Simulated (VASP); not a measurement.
# MgS in VASP: work function with PBEsol

Aim: the work function of MgS with PBEsol.

Everything below comes from runs of VASP 6.6.1. Logs are shortened: lines on timing, memory, paths and dates and some standing lists are left out, and cuts for length are marked.

## (1) The structure

The cell holds a slab with vacuum, 12 atoms: a = 3.662 Å, b = 3.662 Å, c = 26.946 Å, α = 90.00°, β = 90.00°, γ = 90.00°.

The cell was built by a generator and needn't be a form met in nature.

## (2) Work function, PBEsol

INCAR reads:

```
SYSTEM = MgS
PREC = Accurate ; ENCUT = 520
EDIFF = 1E-7 ; ISMEAR = 0
SIGMA = 0.03 ; LREAL = .False.
LASPH = .True. ; NELM = 60
ALGO = Fast ; ISIF = 2
LWAVE = .False. ; LCHARG = .True.
LDIPOL = .True. ; IDIPOL = 3
DIPOL = 0.5 0.5 0.500 ; GGA = PS
LVHAR = .True. ; LVACPOTAV = .True.
KPAR = 4
```

KPOINTS reads:

```
regular mesh
0
Gamma
  7 7 1
  0 0 0
```

POSCAR reads:

```
MgS                                     
1.0
    3.6615544800      0.0000000000      0.0000000000
    0.0000000000      3.6615544800      0.0000000000
    0.0000000000      0.0000000000     26.9455500000
  Mg              S             
     6     6
Direct
     0.0000000000000000    0.0000000000000000    0.2641700504587730
     0.5000000000000000    0.5000000000000000    0.3535932615089409
     0.0000000000000000    0.0000000000000000    0.4528578856471688
     0.5000000000000000    0.5000000000000000    0.5471421143528312
     1.0000000000000000    0.0000000000000000    0.6464067384910590
     0.5000000000000000    0.5000000000000000    0.7358299495412270
     0.5000000000000000    0.5000000000000000    0.2566780868274334
     0.0000000000000000    0.0000000000000000    0.3568443371878159
     0.5000000000000000    0.5000000000000000    0.4513364355728255
     0.0000000000000000    0.0000000000000000    0.5486635644271745
     0.5000000000000000    0.5000000000000000    0.6431556628121842
     0.0000000000000000    1.0000000000000000    0.7433219131725666
```

Potentials or basis: VASP PAW PBE potentials, release 64 (Mg, S).

Started as:

```sh
$ cat potpaw_PBE.64/Mg/POTCAR potpaw_PBE.64/S/POTCAR > POTCAR
$ mpirun -np 4 vasp_std > vasp.out
```

OUTCAR:

```text
SYSTEM = MgS
   PREC = Accurate
   ENCUT = 520
   EDIFF = 1E-7
   ISMEAR = 0
   LREAL = .False.
   LASPH = .True.
   NELM = 60
   ISIF = 2
   GGA = PS

 ion  position               nearest neighbor table
   1  0.000  0.000  0.264-   8 2.50   7 2.60   7 2.60   7 2.60   7 2.60   2 3.54   2 3.54   2 3.54
                             2 3.54
   2  0.500  0.500  0.354-   8 2.59   8 2.59   8 2.59   8 2.59   7 2.61   9 2.63   1 3.54   1 3.54
                             1 3.54   1 3.54
   3  0.000  0.000  0.453-  10 2.58   8 2.59   9 2.59   9 2.59   9 2.59   9 2.59   4 3.63   4 3.63
                             4 3.63   4 3.63
   4  0.500  0.500  0.547-   9 2.58  11 2.59  10 2.59  10 2.59  10 2.59  10 2.59   3 3.63   3 3.63
                             3 3.63   3 3.63
   5  0.000  0.000  0.646-  11 2.59  11 2.59  11 2.59  11 2.59  12 2.61  10 2.63   6 3.54   6 3.54
                             6 3.54   6 3.54
   6  0.500  0.500  0.736-  11 2.50  12 2.60  12 2.60  12 2.60  12 2.60   5 3.54   5 3.54   5 3.54
                             5 3.54
   7  0.500  0.500  0.257-   1 2.60   1 2.60   1 2.60   1 2.60   2 2.61
   8  0.000  0.000  0.357-   1 2.50   3 2.59   2 2.59   2 2.59   2 2.59   2 2.59
   9  0.500  0.500  0.451-   4 2.58   3 2.59   3 2.59   3 2.59   3 2.59   2 2.63
  10  0.000  0.000  0.549-   3 2.58   4 2.59   4 2.59   4 2.59   4 2.59   5 2.63
  11  0.500  0.500  0.643-   6 2.50   4 2.59   5 2.59   5 2.59   5 2.59   5 2.59
  12  0.000  0.000  0.743-   6 2.60   6 2.60   6 2.60   6 2.60   5 2.61

  LATTYP: Found a simple tetragonal cell.
 ALAT       =     3.6615544800
 C/A-ratio  =     7.3590465872

  Lattice vectors:

 A1 = (   3.6615544800,   0.0000000000,   0.0000000000)
 A2 = (   0.0000000000,   3.6615544800,   0.0000000000)
 A3 = (   0.0000000000,   0.0000000000,  26.9455500000)

Analysis of symmetry for initial positions (statically):
=====================================================================
 Subroutine PRICEL returns:
 Original cell was already a primitive cell.

 Routine SETGRP: Setting up the symmetry group for a
 simple tetragonal supercell.

 Subroutine GETGRP returns: Found 16 space group operations
 (whereof  8 operations were pure point group operations)
 out of a pool of 16 trial point group operations.

The static configuration has the point symmetry C_4v.
 The point group associated with its full space group is D_4h.

Analysis of symmetry for dynamics (positions and initial velocities):
=====================================================================
 Subroutine PRICEL returns:
 Original cell was already a primitive cell.

 Routine SETGRP: Setting up the symmetry group for a
 simple tetragonal supercell.

 Subroutine GETGRP returns: Found 16 space group operations
 (whereof  8 operations were pure point group operations)
 out of a pool of 16 trial point group operations.

The dynamic configuration has the point symmetry C_4v.
 The point group associated with its full space group is D_4h.

 Subroutine INISYM returns: Found 16 space group operations
 (whereof  8 operations are pure point group operations),
 and found     1 'primitive' translations

----------------------------------------------------------------------------------------

                                     Primitive cell

  volume of cell :     361.2585

  direct lattice vectors                    reciprocal lattice vectors
     3.661554480  0.000000000  0.000000000     0.273108049  0.000000000  0.000000000
     0.000000000  3.661554480  0.000000000     0.000000000  0.273108049  0.000000000
     0.000000000  0.000000000 26.945550000     0.000000000  0.000000000  0.037111879

  length of vectors
     3.661554480  3.661554480 26.945550000     0.273108049  0.273108049  0.037111879

  position of ions in fractional coordinates (direct lattice)
     0.000000000  0.000000000  0.264170050
     0.500000000  0.500000000  0.353593262
     0.000000000  0.000000000  0.452857886
     0.500000000  0.500000000  0.547142114
     0.000000000  0.000000000  0.646406738
     0.500000000  0.500000000  0.735829950
     0.500000000  0.500000000  0.256678087
     0.000000000  0.000000000  0.356844337
     0.500000000  0.500000000  0.451336436
[... 31 lines left out ...]
     0.000000000  0.039015436  0.000000000     0.000000000  0.142857143  0.000000000
     0.000000000  0.000000000  0.037111879     0.000000000  0.000000000  1.000000000

  Length of vectors
     0.039015436  0.039015436  0.037111879

  Shift w.r.t. Gamma in fractional coordinates (k-lattice)
     0.000000000  0.000000000  0.000000000

 Subroutine IBZKPT returns following result:
 ===========================================

 Found     10 irreducible k-points:

 Following reciprocal coordinates:
            Coordinates               Weight
  0.000000  0.000000  0.000000      1.000000
  0.142857  0.000000  0.000000      4.000000
  0.285714  0.000000  0.000000      4.000000
  0.428571  0.000000  0.000000      4.000000
  0.142857  0.142857  0.000000      4.000000
  0.285714  0.142857  0.000000      8.000000
  0.428571  0.142857  0.000000      8.000000
  0.285714  0.285714  0.000000      4.000000
  0.428571  0.285714  0.000000      8.000000
  0.428571  0.428571  0.000000      4.000000
   k-points           NKPTS =     10   k-points in BZ     NKDIM =     10   number of bands    NBANDS=     31
   number of dos      NEDOS =    301   number of ions     NIONS =     12
   total plane-waves  NPLWV = 156800
   dimension x,y,z NGX =    28 NGY =   28 NGZ =  200
   dimension x,y,z NGXF=    56 NGYF=   56 NGZF=  400
   ions per type =               6   6
   NGX,Y,Z   is equivalent  to a cutoff of  12.71, 12.71, 12.34 a.u.
   NGXF,Y,Z  is equivalent  to a cutoff of  25.43, 25.43, 24.68 a.u.
 SYSTEM =  MgS
   PREC   = accura    normal or accurate (medium, high low for compatibility)
   ISTART =      0    job   : 0-new  1-cont  2-samecut
   ICHARG =      2    charge: 1-file 2-atom 10-const
   ISPIN  =      1    spin polarized calculation?
   LNONCOLLINEAR =      F non collinear calculations
   LSORBIT =      F    spin-orbit coupling
   LASPH  =      T    aspherical Exc in radial PAW
   ENCUT  =  520.0 eV  38.22 Ry    6.18 a.u.   6.81  6.81 50.10*2*pi/ulx,y,z
   NELM   =     60;   NELMIN=  2; NELMDL= -5     # of ELM steps
   EDIFF  = 0.1E-06   stopping-criterion for ELM
   LREAL  =      F    real-space projection
   EDIFFG = 0.1E-05   stopping-criterion for IOM
   NSW    =      0    number of steps for IOM
   IBRION =     -1    ionic relax: 0-MD 1-quasi-New 2-CG
   NFREE  =      0    steps in history (QN), initial steepest desc. (CG)
   ISIF   =      2    stress and relaxation
   ISYM   =      2    0-nonsym 1-usesym 2-fastsym
   POTIM  = 0.5000    time-step for ionic-motion
   TEBEG  =    0.0;   TEEND  =   0.0 temperature during run
   PSTRESS=    0.0 pullay stress
   NELECT =      48.0000    total number of electrons
   NUPDOWN=      -1.0000    fix difference up-down
   EMIN   =  10.00;   EMAX   =-10.00  energy-range for DOS
   EFERMI =   0.00;   METHOD = LEGACY
   ISMEAR =     0;   SIGMA  =   0.03  broadening in eV -4-tet -1-fermi 0-gaus
   EFERMI_NEDOS =   21; number of points for ismear=-14 and -15
   IALGO  =     68    algorithm
   IMIX   =      4    mixing-type and parameters
     AMIX     =   0.40;   BMIX     =  1.00
     AMIX_MAG =   1.60;   BMIX_MAG =  1.00
  volume/ion in A,a.u.               =      30.10       203.16
  Fermi-wavevector in a.u.,A,eV,Ry     =   0.835377  1.578634  9.494892  0.697855
  Thomas-Fermi vector in A             =   1.948925
   LORBIT       =      0    0 simple, 1 ext, 2 COOP (PROOUT), +10 PAW based schemes
   GGA     = PS    functional components
   LHFCALC =     F    Hartree Fock is set to
   AEXX    =    0.0000 exact exchange contribution
   IVDW    =     0    specifies the selected vdW correction
   LEPSILON=     F    determine dielectric tensor
   LRPA    =     F    only Hartree local field effects (RPA)
 non-spin polarized calculation
 RMM-DIIS sequential band-by-band and
 Gauss-broadening in eV      SIGMA  =   0.03
  energy-cutoff  :      520.00
  volume of cell :      361.26
 maximum number of plane-waves:      9758
 NGX is ok and might be reduce to    28
   NGX = 13   NGY = 13   NGZ =101

 number of electron      48.0000010 magnetization

 dipolmoment           0.000000      0.000000      0.000000 electrons x Angstroem

 Free energy of the ion-electron system (eV)
  ---------------------------------------------------
  ext. energy  EPLUGINS =         0.00000000
  ---------------------------------------------------
  free energy    TOTEN  =       -53.61980239 eV

  energy without entropy =      -53.61980239  energy(sigma->0) =      -53.61980239

 E-fermi :  -0.0134     XC(G=0):  -6.1941

 val. band max:       -0.1545119682   @ k =   0.0000   0.0000   0.0000
 cond. band min:       2.8208018897   @ k =   0.4286   0.4286   0.0000
 fundamental gap:      2.9753138578
 Fermi energy:        -0.0134136189

 k-point     1 :       0.0000    0.0000    0.0000
  band No.  band energies     occupation
      1     -12.7424      2.00000
      2     -12.5261      2.00000
      3     -12.0770      2.00000
      4     -11.6564      2.00000
      5     -11.3688      2.00000
      6     -11.1461      2.00000
[... 329 lines left out ...]
     30       4.5338      0.00000
     31       4.5368      0.00000

------------------------ aborting loop because EDIFF is reached ----------------------------------------

  FORCE on cell =-STRESS in cart. coord.  units (eV):
  Direction    XX          YY          ZZ          XY          YZ          ZX
  --------------------------------------------------------------------------------------
  -------------------------------------------------------------------------------------
  Total       -2.7354778     -2.7354778     -0.1658072      0.0000000      0.0000000      0.0000000
  in kB      -12.1318133    -12.1318133     -0.7353533      0.0000000      0.0000000      0.0000000
  external PRESSURE =      -8.3329933 kB  Pullay stress =       0.0000000 kB

 VOLUME and BASIS-vectors are now :
 -----------------------------------------------------------------------------
  energy-cutoff  :      520.00
  volume of cell :      361.26
      direct lattice vectors                 reciprocal lattice vectors
     3.661554480  0.000000000  0.000000000     0.273108049  0.000000000  0.000000000
     0.000000000  3.661554480  0.000000000     0.000000000  0.273108049  0.000000000
     0.000000000  0.000000000 26.945550000     0.000000000  0.000000000  0.037111879

 POSITION                                       TOTAL-FORCE (eV/Angst)
 -----------------------------------------------------------------------------------
      0.00000      0.00000      7.11821        -0.000000     -0.000000      0.002043
      1.83078      1.83078      9.52776        -0.000000     -0.000000     -0.000407
      0.00000      0.00000     12.20250        -0.000000      0.000000      0.001805
      1.83078      1.83078     14.74305        -0.000000     -0.000000     -0.001805
      0.00000      0.00000     17.41779        -0.000000      0.000000      0.000407
      1.83078      1.83078     19.82734        -0.000000      0.000000     -0.002043
      1.83078      1.83078      6.91633        -0.000000      0.000000      0.003647
      0.00000      0.00000      9.61537        -0.000000     -0.000000      0.003455
      1.83078      1.83078     12.16151        -0.000000     -0.000000      0.000839
      0.00000      0.00000     14.78404         0.000000     -0.000000     -0.000839
      1.83078      1.83078     17.33018        -0.000000      0.000000     -0.003455
      0.00000      0.00000     20.02922        -0.000000     -0.000000     -0.003647
 -----------------------------------------------------------------------------------
    total drift:                               -0.000000      0.000000      0.000000

  FREE ENERGIE OF THE ION-ELECTRON SYSTEM (eV)
  ---------------------------------------------------
  free  energy   TOTEN  =       -53.6198023916 eV

  energy  without entropy=      -53.6198023916  energy(sigma->0) =      -53.61980239

 vacuum level on the upper side and lower side of the slab         5.329         5.329
```

Wall time 54 s (4 MPI ranks of Intel Xeon 6975P-C (Granite Rapids), shared host); peak memory 0.41 GiB.

What came out:

| Property | Result |
| --- | --- |
| Free energy | -53.6198 eV |
| Largest force | 0.004 eV/Å |
| Band gap on the k mesh | 2.98 eV, indirect (least direct gap 3.04 eV) |
| Ionisation potential of the upper face | 5.48 eV |

Forces in eV/Å, atoms in the order of the input:
```
Mg   0.000  0.000  0.002
Mg   0.000  0.000  0.000
Mg   0.000  0.000  0.002
Mg   0.000  0.000 -0.002
Mg   0.000  0.000  0.000
Mg   0.000  0.000 -0.002
S    0.000  0.000  0.004
S    0.000  0.000  0.003
S    0.000  0.000  0.001
S    0.000  0.000 -0.001
S    0.000  0.000 -0.003
S    0.000  0.000 -0.004
```

Levels at points of the mesh, in eV from the valence-band top:
| k point | band 22 | band 23 | band 24 | band 25 | band 26 | band 27 |
| --- | --- | --- | --- | --- | --- | --- |
| (0.00, 0.00, 0.00) | -0.26 | 0.00 | 0.00 | 3.04 | 3.24 | 3.54 |

Caveat: the PAW data sets were made with another functional, which shifts forces and pressure a little.
